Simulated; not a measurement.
A plane-wave DFT run (scalar-relativistic PAW potentials unless the input names others): input and command.

```yaml
crystal:
  lattice:
    - [4.9161580057, 0.0, 0.0]
    - [0.0, 4.9161580057, 0.0]
    - [0.0, 0.0, 4.9161580057]
  atoms:
    - { symbol: Ti, position: [0.0, 0.0, 0.0] }
    - { symbol: Ti, position: [0.5, 0.5, 0.5] }
    - { symbol: Rh, position: [0.0, 0.5, 0.25] }
    - { symbol: Rh, position: [0.0, 0.5, 0.75] }
    - { symbol: Rh, position: [0.25, 0.0, 0.5] }
    - { symbol: Rh, position: [0.75, 0.0, 0.5] }
    - { symbol: Rh, position: [0.5, 0.75, 0.0] }
    - { symbol: Rh, position: [0.5, 0.25, 0.0] }
basis:
  ecutwfc: 420
kpoints:
  mp_grid: { grid: [8, 8, 8], kspacing: 0.3 }
hamiltonian:
  xc: pbe
scf:
  occupations: { method: gaussian, width: 0.1 }
  max_iter: 80
output:
  forces: true
  eigenvalues: true
  stress: true
```

```bash
dft run input.yaml --threads 1 --pin off --max-ram 2560MiB --backend cpu --events-out ev --progress --plain --runs-dir out
```

Task: What is wrong with this input?

Result: The program refuses it, because of a mesh typed together with a spacing (kpoints.mp_grid.kspacing: not typed → 0.3). Without that key it is accepted.

Abridged log:
```
Error: invalid value for `kpoints.mp_grid.kspacing`: mutually exclusive with `grid` — set one or the other
```